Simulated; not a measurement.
# Sc2In: from a guess to a relaxed structure

The task: take a trial cell of Sc2In to zero force and stress.

Program: an electronic-structure code. Level of theory: DFT PBE, scalar-relativistic, plane waves, PAW. These are calculated values, not measurements.

## 1. The structure to begin with

The structure is cubic, space group Fd-3m (No. 227). Conventional cell: a = 8.406 Å, b = 8.406 Å, c = 8.406 Å, α = 90.00°, β = 90.00°, γ = 90.00°. Sc (site symmetry -3m) is surrounded by 6 Sc at 2.97 Å. In (site symmetry -43m) is surrounded by 12 Sc at 3.48 Å and 4 In at 3.64 Å.

As a file:

```
Sc In
1.0
     0.00000    4.20281    4.20281
     4.20281    0.00000    4.20281
     4.20281    4.20281    0.00000
Sc In
4 2
Cartesian
  1.0507 1.0507 1.0507
  3.1521 3.1521 1.0507
  3.1521 1.0507 3.1521
  1.0507 3.1521 3.1521
  4.2028 4.2028 4.2028
  6.3042 6.3042 6.3042
```

The cell is invented: random cell by space group and Wyckoff sites (Fd-3m, No. 227). The dimensions are guesses.

## 2. A first look at the guess

Contents of input.yaml:

```yaml
crystal:
  lattice:
    - [0.0, 4.20281038, 4.20281038]
    - [4.20281038, 0.0, 4.20281038]
    - [4.20281038, 4.20281038, 0.0]
  atoms:
    - { symbol: Sc, position: [0.125, 0.125, 0.125] }
    - { symbol: Sc, position: [0.125, 0.125, 0.625] }
    - { symbol: Sc, position: [0.125, 0.625, 0.125] }
    - { symbol: Sc, position: [0.625, 0.125, 0.125] }
    - { symbol: In, position: [0.5, 0.5, 0.5] }
    - { symbol: In, position: [0.75, 0.75, 0.75] }
basis:
  ecutwfc: 420
kpoints:
  mp_grid: { grid: [4, 4, 4] }
hamiltonian:
  xc: pbe
scf:
  occupations: { method: gaussian, width: 0.1 }
  lower_state_search: "off"
output:
  forces: true
  stress: true
  eigenvalues: true
```

Launch:

```bash
$ dft run input.yaml --threads 1 --pin off --max-ram 2560MiB --backend cpu --events-out ev --progress --plain --runs-dir out
```

The log of the run (excerpt; [...] marks lines left out):

```text
Warning: RAYON_NUM_THREADS=1 ignored (pool sized by the plan → 1); use --threads N
[...]
Pseudopotentials: kind: paw
Pseudopotential: Sc, paw, valence charge 11, recommended cutoff 420 eV (normal), Sc.paw
Pseudopotential: In, paw, valence charge 13, recommended cutoff 420 eV (normal), In.paw
Functional definition: PBE
[...]
Crystal: 6 atoms, lattice volume = 148.474 Å³
Basis set: ecut = 420 eV, 2891 PW (Γ), exchange–correlation on 80×80×80 points (8 copies of the dense FFT grid, shifted against one another)
Bands: 42, of which v1, the nominal top of the filled ones, is band 35 counted from 1 (34 counted from 0)
Symmetry: 48 space group operations
Space group: Fd-3m (ITA 227), of the structure as read, at distance tolerance 5.3e-5 Å
k-points: 8 of 64
[...]
SCF iter   1: F=—  HF=-19738.590816 eV  |F-HF|=—  |Δ(HF+E_count)|=         —  Δρ=2.61e-3  dr2=5.86e-3  ethr=1.77e-3  ⟨swp⟩=6.8  Hψ=1333  notcnv=0
[...]
SCF iter   6: F=-19738.593710 eV  HF=-19738.593710 eV  |F-HF|=3.53e-8  |Δ(HF+E_count)|=   2.21e-7  Δρ=5.34e-6  dr2=6.20e-8  ethr=1.43e-10  ⟨swp⟩=9.8  Hψ=1252  notcnv=0
[...]
SCF converged after 6 iterations
Free energy (F): -19738.593710 eV
[...]
E sigma→0 (E₀):  -19738.578546 eV
Entropy (-TS):   -0.030330 eV (-5.055 meV/atom)
Fermi energy:    9.823843 eV
[...]
--- Forces (eV/Å), atoms counted from 1 ---
  atom   1  Sc     0.00000000    -0.00000000     0.00000000
  atom   2  Sc     0.00000000    -0.00000000     0.00000000
  atom   3  Sc     0.00000000    -0.00000000     0.00000000
  atom   4  Sc     0.00000000     0.00000000    -0.00000000
  atom   5  In     0.00000000    -0.00000000    -0.00000000
  atom   6  In    -0.00000000    -0.00000000     0.00000000
[...]
--- Stress (GPa, compression-positive) ---
       -0.618164       0.000000      -0.000000
       -0.000000      -0.618164      -0.000000
        0.000000      -0.000000      -0.618164
  P = ⅓ Tr σ = -0.6182 GPa (-6.182 kbar)
--- Band table (eV; the first three rows and the last of 8) ---
[...]
```

Wall time 1.9 s (1 thread of Intel Xeon 6975P-C (Granite Rapids), shared host); peak memory 0.47 GiB.

Read-out: pressure -0.6 GPa, largest force 0.00 eV/Å, gap on this mesh none (metal). A guess like this is first relaxed loosely on the coarse mesh.

## 3. A loose first relaxation

Edit input.yaml of step 2 so:

```diff
@@ -25 +25,6 @@
   eigenvalues: true
+relax:
+  adjacent_minimum: "off"
+  f_tol: 0.04
+  max_steps: 70
+  cell: { stress_tol: 0.4 }
```

Launch:

```bash
$ dft run input.yaml --threads 1 --pin off --max-ram 2560MiB --backend cpu --events-out ev --progress --plain --runs-dir out
```

The log of the run (excerpt; [...] marks lines left out):

```text
Warning: RAYON_NUM_THREADS=1 ignored (pool sized by the plan → 1); use --threads N
[...]
[... 4 set-up lines as earlier in the session ...]
[...]
Crystal: 6 atoms, lattice volume = 148.474 Å³
Basis set: ecut = 420 eV, 2891 PW (Γ), exchange–correlation on 80×80×80 points (8 copies of the dense FFT grid, shifted against one another)
Bands: 42, of which v1, the nominal top of the filled ones, is band 35 counted from 1 (34 counted from 0)
[... 2 set-up lines as earlier in the session ...]
k-points: 8 of 64
[...]
SCF iter   1: F=—  HF=-19738.590817 eV  |F-HF|=—  |Δ(HF+E_count)|=         —  Δρ=2.61e-3  dr2=5.86e-3  ethr=1.77e-3  ⟨swp⟩=6.8  Hψ=1333  notcnv=0
[...]
       -0.000000      -0.008539      -0.000000
       -0.000000      -0.000000      -0.008539
  P = ⅓ Tr σ = -0.0085 GPa (-0.085 kbar)
--- Band table (eV; the first three rows and the last of 8) ---
[...]
--- Relaxed structure (2 steps of the walk, 2 accepted, 1 SCFs on fresh bases) ---
  F+E_penalty+E_count = -19738.59795221 eV   max|allowed force component| = 3.701e-17 eV/Å   (the final SCF, on the basis selected at the relaxed cell)
  cell:  # Å, volume = 146.3167 Å³
    - [-3.566760423026913e-34, 4.182358481078518, 4.182358481078518]
    - [4.182358481078518, -1.7833802115134564e-34, 4.182358481078518]
    - [4.182358481078518, 4.182358481078518, 2.5476860164477947e-35]
  atoms:
    - { symbol: Sc, position: [0.125, 0.125, 0.125] }
    - { symbol: Sc, position: [0.125, 0.125, 0.6250000000000001] }
    - { symbol: Sc, position: [0.125, 0.6250000000000001, 0.12499999999999994] }
    - { symbol: Sc, position: [0.6250000000000001, 0.125, 0.12499999999999994] }
    - { symbol: In, position: [0.5, 0.5, 0.5] }
    - { symbol: In, position: [0.7500000000000002, 0.7500000000000002, 0.7500000000000002] }
```

It took 6.3 s on 1 thread of Intel Xeon 6975P-C (Granite Rapids), shared host; peak memory 0.48 GiB.

The steps of the relaxation:

```csv
step,E - E(step 1) (eV/cell),largest force component (eV/Å),pressure (GPa),volume (Å³)
1,0.0000,0.0000,-0.62,148.47
2,-0.0047,0.0000,-0.01,146.32
3,-0.0042,0.0000,-0.01,146.32
```

Step 1 is the start. Step 3 repeats the geometry before it on a plane-wave basis chosen anew for that cell, so its energy need not be comparable with the rows above.

Lengths and angles in the start's conventional setting:

|  | before | after | change |
| --- | --- | --- | --- |
| a (Å) | 8.406 | 8.365 | -0.5 % |
| b (Å) | 8.406 | 8.365 | -0.5 % |
| c (Å) | 8.406 | 8.365 | -0.5 % |
| volume (Å³/atom) | 24.75 | 24.39 | -1.5 % |
| shortest distance (Å) | 2.972 | 2.957 | -0.5 % |
| space group (0.01 Å) | Fd-3m | Fd-3m | same |

The run keeps the 48 symmetry operations of the start, so it could not have lowered the symmetry.

## 4. Spin check on a coarse mesh

Contents of input.yaml:

```yaml
crystal:
  lattice:
    - [0.0, 4.1823584811, 4.1823584811]
    - [4.1823584811, 0.0, 4.1823584811]
    - [4.1823584811, 4.1823584811, 0.0]
  atoms:
    - { symbol: Sc, position: [0.625, 0.625, 0.625], spin: 1.0 }
    - { symbol: Sc, position: [0.625, 0.625, 0.125], spin: 1.0 }
    - { symbol: Sc, position: [0.625, 0.125, 0.625], spin: 1.0 }
    - { symbol: Sc, position: [0.125, 0.625, 0.625], spin: 1.0 }
    - { symbol: In, position: [0.0, 0.0, 0.0] }
    - { symbol: In, position: [0.25, 0.25, 0.25] }
basis:
  ecutwfc: 420
kpoints:
  mp_grid: { grid: [4, 4, 4] }
hamiltonian:
  xc: pbe
scf:
  occupations: { method: gaussian, width: 0.1 }
  lower_state_search: "off"
output:
  forces: true
  stress: true
  eigenvalues: true
  populations: true
magnetization:
  spin_polarized: true
```

Launch:

```bash
$ dft run input.yaml --threads 1 --pin off --max-ram 2560MiB --backend cpu --events-out ev --progress --plain --runs-dir out
```

The log of the run (excerpt; [...] marks lines left out):

```text
[...]
SCF converged after 17 iterations
Magnetization: 0.0000 μB (35.0000 up, 35.0000 down)
Absolute magnetization: 0.0000 μB (∫|ρ↑−ρ↓|, with the PAW one-centre terms)
Spin contamination: 0.0000 ħ² per cell (⟨S²⟩ above its minimum at these occupations)
Per-site moments (μB) at R_I (Å): [(-4.080865333310696e-7, 1.2199167928772874), (-4.0808653326907e-7, 1.2199167928772874), (-4.080865331360116e-7, 1.2199167928772874), (-4.0808653322931905e-7, 1.2199167928772874), (1.0705029417174957e-6, 1.4304792377462208), (1.070502941342408e-6, [...]
Free energy (F): -19738.597952 eV
[...]
E sigma→0 (E₀):  -19738.582845 eV
Entropy (-TS):   -0.030214 eV (-5.036 meV/atom)
Fermi energy:    10.011383 eV
[...]
--- Forces (eV/Å), atoms counted from 1 ---
  atom   1  Sc     0.00000000    -0.00000000    -0.00000000
  atom   2  Sc     0.00000000    -0.00000000     0.00000000
  atom   3  Sc     0.00000000    -0.00000000    -0.00000000
  atom   4  Sc     0.00000000    -0.00000000    -0.00000000
  atom   5  In    -0.00000000    -0.00000000     0.00000000
  atom   6  In    -0.00000000    -0.00000000     0.00000000
[...]
--- Stress (GPa, compression-positive) ---
       -0.008531      -0.000000      -0.000000
       -0.000000      -0.008531       0.000000
        0.000000       0.000000      -0.008531
  P = ⅓ Tr σ = -0.0085 GPa (-0.085 kbar)
--- Band table (eV; the first three rows and the last of 16) ---
[...]
--- Löwdin populations: 6 sites ---
  site symbol       q [e]    m [muB]
     0     Sc     10.6109    -0.0000
     1     Sc     10.6109    -0.0000
     2     Sc     10.6109    -0.0000
     3     Sc     10.6109    -0.0000
     4     In     13.6460     0.0000
     5     In     13.6460     0.0000
  spilling = 0.003775 (of n_electrons = 70.000000)
```

Run time: 7.5 s. Hardware: 1 thread of Intel Xeon 6975P-C (Granite Rapids), shared host; peak memory 0.51 GiB.

Per atom:

| atom | Löwdin electrons |
| --- | --- |
| Sc1 | 10.61 |
| Sc2 | 10.61 |
| Sc3 | 10.61 |
| Sc4 | 10.61 |
| In5 | 13.65 |
| In6 | 13.65 |

The Löwdin counts miss 0.26 of the 70 electrons, which the atomic orbitals do not span, so they are no charges.

The same cell is solved with trial moments on Sc. The largest site moment that stays is 0.00 μB and the cell's total 0.00 μB. The workflow keeps spin only above 0.25 μB on a site, so the next run goes without spin.

## 5. Final relaxation

The end of the coarse run is made exact in the group found at a tolerance of 0.06 Å and reduced to its primitive cell.

Contents of input.yaml:

```yaml
crystal:
  lattice:
    - [0.0, 4.1823584811, 4.1823584811]
    - [4.1823584811, 0.0, 4.1823584811]
    - [4.1823584811, 4.1823584811, 0.0]
  atoms:
    - { symbol: Sc, position: [0.625, 0.625, 0.625] }
    - { symbol: Sc, position: [0.625, 0.625, 0.125] }
    - { symbol: Sc, position: [0.625, 0.125, 0.625] }
    - { symbol: Sc, position: [0.125, 0.625, 0.625] }
    - { symbol: In, position: [0.0, 0.0, 0.0] }
    - { symbol: In, position: [0.25, 0.25, 0.25] }
basis:
  ecutwfc: 420
kpoints:
  mp_grid: { grid: [8, 8, 8] }
hamiltonian:
  xc: pbe
scf:
  occupations: { method: gaussian, width: 0.1 }
output:
  forces: true
  stress: true
  eigenvalues: true
  write_density: true
  write_potential: true
  elf: true
  volumetric_format: npy
relax:
  adjacent_minimum: "off"
  f_tol: 0.01
  max_steps: 80
  cell: { stress_tol: 0.05 }
```

Launch:

```bash
$ dft run input.yaml --threads 1 --pin off --max-ram 2560MiB --backend cpu --events-out ev --progress --plain --runs-dir out
```

The log of the run (excerpt; [...] marks lines left out):

```text
Warning: RAYON_NUM_THREADS=1 ignored (pool sized by the plan → 1); use --threads N
[...]
[... 4 set-up lines as earlier in the session ...]
[...]
Crystal: 6 atoms, lattice volume = 146.317 Å³
Basis set: ecut = 420 eV, 2837 PW (Γ), exchange–correlation on 80×80×80 points (8 copies of the dense FFT grid, shifted against one another)
Bands: 42, of which v1, the nominal top of the filled ones, is band 35 counted from 1 (34 counted from 0)
[... 2 set-up lines as earlier in the session ...]
k-points: 29 of 512
[...]
SCF iter   1: F=—  HF=-19738.603830 eV  |F-HF|=—  |Δ(HF+E_count)|=         —  Δρ=2.47e-3  dr2=3.11e-3  ethr=1.77e-3  ⟨swp⟩=7.1  Hψ=5147  notcnv=0
[...]
  atom   6  In    -0.00000000    -0.00000000    -0.00000000
[...]
--- Stress (GPa, compression-positive) ---
        0.028523       0.000000       0.000000
        0.000000       0.028523       0.000000
        0.000000       0.000000       0.028523
  P = ⅓ Tr σ = 0.0285 GPa (0.285 kbar)
--- Band table (eV; the first three rows and the last of 29) ---
[...]
--- Relaxed structure (1 steps of the walk, 1 accepted, 1 SCFs on fresh bases) ---
  F+E_penalty+E_count = -19738.60850528 eV   max|allowed force component| = 1.465e-17 eV/Å   (the final SCF, on the basis selected at the relaxed cell)
  cell:  # Å, volume = 146.3167 Å³
    - [0.0, 4.1823584811, 4.1823584811]
    - [4.1823584811, 0.0, 4.1823584811]
    - [4.1823584811, 4.1823584811, 0.0]
  atoms:
    - { symbol: Sc, position: [0.625, 0.625, 0.625] }
    - { symbol: Sc, position: [0.625, 0.625, 0.125] }
    - { symbol: Sc, position: [0.625, 0.125, 0.625] }
    - { symbol: Sc, position: [0.125, 0.625, 0.625] }
    - { symbol: In, position: [0.0, 0.0, 0.0] }
    - { symbol: In, position: [0.24999999999999997, 0.24999999999999997, 0.24999999999999997] }
```

It took 13 s on 1 thread of Intel Xeon 6975P-C (Granite Rapids), shared host; peak memory 0.55 GiB.

The steps of the relaxation:

```csv
step,E - E(step 1) (eV/cell),largest force component (eV/Å),pressure (GPa),volume (Å³)
1,0.0000,0.0000,0.03,146.32
2,0.0000,0.0000,0.03,146.32
```

Step 1 is the start. Step 2 repeats the geometry before it on a plane-wave basis chosen anew for that cell, so its energy need not be comparable with the rows above.

Lengths and angles in the start's conventional setting:

|  | before | after | change |
| --- | --- | --- | --- |
| a (Å) | 8.365 | 8.365 | 0.0 % |
| b (Å) | 8.365 | 8.365 | 0.0 % |
| c (Å) | 8.365 | 8.365 | 0.0 % |
| volume (Å³/atom) | 24.39 | 24.39 | 0.0 % |
| shortest distance (Å) | 2.957 | 2.957 | 0.0 % |
| space group (0.01 Å) | Fd-3m | Fd-3m | same |

Forces and stress were held to the start's 48 operations: a distortion of lower symmetry was not tested.

Axes a, b and c in the maps are those of this run's conventional cell (a, b, c = 8.365, 8.365, 8.365 Å).

Density in a lattice plane of the grid's cell (edges 8.36 and 8.36 Å, at 0.125 of the third edge), which holds Sc.

Ten even steps from ' ' (0.09 e/Å³) to '@' (7.07 e/Å³):
```
                ::--::                          
              ::##@@##::                        
              ::##@@##::                        
                ::--::                          
                                                
    ::--::                                      
  ::##@@##::                                    
  ::##@@##::                                    
    ::--::                                      
                                                
                                        ::--::  
                                      ::##@@##::
                                      ::##@@##::
                                        ::--::  
                                                
                            ::--::              
                          ::##@@##::            
                          ::##@@##::            
                            ::--::              
                                                
```
Columns run along the first of these edges and rows up along the second, over one cell in 24 and 20 even steps from the bottom left corner. Atoms in the plane (fractional): Sc at (0.12, 0.62), Sc at (0.62, 0.12), Sc at (0.38, 0.88), Sc at (0.88, 0.38).

ELF in the same plane.

Ten even steps from '0' (0.08) to '9' (0.74):
```
223562039983034433333322
346772188378137876432222
467883187278027764322223
333443138983026532222333
101211111210134422222443
038983134433333322223562
087278138876432222346772
187388127764322223467873
038993026532222333333443
100100134422222443100100
034433333322223562039983
137876432222346772188378
027764322223467883187278
026532222333333443138983
134422222443101211111210
333322223562038983134433
432222346772087278138876
322223467873187388127764
222333333443038993026532
222443100100100100134422
```
Columns run along the first of these edges and rows up along the second, over one cell in 24 and 20 even steps from the bottom left corner. Atoms in the plane (fractional): Sc at (0.12, 0.62), Sc at (0.62, 0.12), Sc at (0.38, 0.88), Sc at (0.88, 0.38).

Both are smooth fields of the valence electrons: close to the nuclei they are not physical.

The highest ELF values outside the cores: 0.73 between the atoms, 1.8 Å from Sc.

## 6. Changing settings: ecutwfc 350 eV, basis.precision f64, eigensolver.kind davidson

Edit input.yaml of step 5 so:

```diff
@@ -13,3 +13,4 @@
 basis:
-  ecutwfc: 420
+  ecutwfc: "350 eV"
+  precision: f64
 kpoints:
@@ -20,14 +21,6 @@
   occupations: { method: gaussian, width: 0.1 }
+  eigensolver: { kind: davidson }
 output:
   forces: true
+  eigenvalues: true
   stress: true
-  eigenvalues: true
-  write_density: true
-  write_potential: true
-  elf: true
-  volumetric_format: npy
-relax:
-  adjacent_minimum: "off"
-  f_tol: 0.01
-  max_steps: 80
-  cell: { stress_tol: 0.05 }
```

Launch:

```bash
$ dft run input.yaml --threads 1 --pin off --max-ram 2560MiB --backend cpu --events-out ev --progress --plain --runs-dir out
```

The log of the run (excerpt; [...] marks lines left out):

```text
Warning: basis.ecutwfc = 350 eV is below the records' recommended 420 eV, and the density's cutoff is lower with it unless basis.ecutrho_ratio is high enough to keep the records' density cutoff: compare with a run at a higher cutoff
Warning: RAYON_NUM_THREADS=1 ignored (pool sized by the plan → 1); use --threads N
[...]
[... 4 set-up lines as earlier in the session ...]
[...]
Crystal: 6 atoms, lattice volume = 146.317 Å³
Basis set: ecut = 350 eV, 2109 PW (Γ), exchange–correlation on 80×80×80 points (8 copies of the dense FFT grid, shifted against one another)
Bands: 42, of which v1, the nominal top of the filled ones, is band 35 counted from 1 (34 counted from 0)
[... 2 set-up lines as earlier in the session ...]
k-points: 29 of 512
[...]
the search or the solves at the SCF's close may have found levels that the self-consistency loop had missed (the run counts none). By its estimate they hold under 1e-12 electrons; where the run keeps them, the occupations were computed again with them
[...]
SCF converged after 7 iterations
Free energy (F): -19738.601033 eV
[...]
E sigma→0 (E₀):  -19738.584076 eV
Entropy (-TS):   -0.033914 eV (-5.652 meV/atom)
Fermi energy:    9.983873 eV
[...]
--- Forces (eV/Å), atoms counted from 1 ---
  atom   1  Sc     0.00000000    -0.00000000    -0.00000000
  atom   2  Sc     0.00000000     0.00000000    -0.00000000
  atom   3  Sc     0.00000000    -0.00000000     0.00000000
  atom   4  Sc     0.00000000     0.00000000     0.00000000
  atom   5  In     0.00000000    -0.00000000    -0.00000000
  atom   6  In     0.00000000    -0.00000000     0.00000000
[...]
--- Stress (GPa, compression-positive) ---
        0.026715       0.000000       0.000000
        0.000000       0.026715       0.000000
        0.000000      -0.000000       0.026715
  P = ⅓ Tr σ = 0.0267 GPa (0.267 kbar)
--- Band table (eV; the first three rows and the last of 29) ---
[...]
```

Run time: 6.6 s. Hardware: 1 thread of Intel Xeon 6975P-C (Granite Rapids), shared host; peak memory 0.49 GiB.

| run | ending | energy change | pressure (GPa) | gap (eV) | force (eV/Å) | cycles | time |
| --- | --- | --- | --- | --- | --- | --- | --- |
| step 5 | converged | 0 | 0.0 | 0.00 | 0.00 | - | 13 s |
| variant | converged | +1.2 meV/atom | 0.0 | 0.00 | 0.00 | 7 | 6.6 s |

Changing the cutoff, arithmetic precision and solver moves the energy by +1.2 meV/atom. The lower cutoff gives the higher energy: the smaller basis describes the state less well. The log warns that the cutoff is under what these potentials recommend, so the shift is basis error.

## 7. Summary of results

| quantity | value |
| --- | --- |
| symmetry at the end (tolerance 0.05 Å) | space group Fd-3m (No. 227) |
| conventional cell | a = 8.365 Å, b = 8.365 Å, c = 8.365 Å, α = 90.00°, β = 90.00°, γ = 90.00° |
| volume | 24.39 Å³/atom |
| energy over the elements | +0.06 eV/atom |
| gap on the mesh | none (metal) |

**Reading.** The space group Fd-3m (No. 227) is kept, and the volume per atom shrinks by 1.5 % from the first guess. The formation energy is positive, so the separate elements lie lower. No finished test with a distortion of lower symmetry is shown, so the end may be a saddle point. Other magnetic orders were not searched.
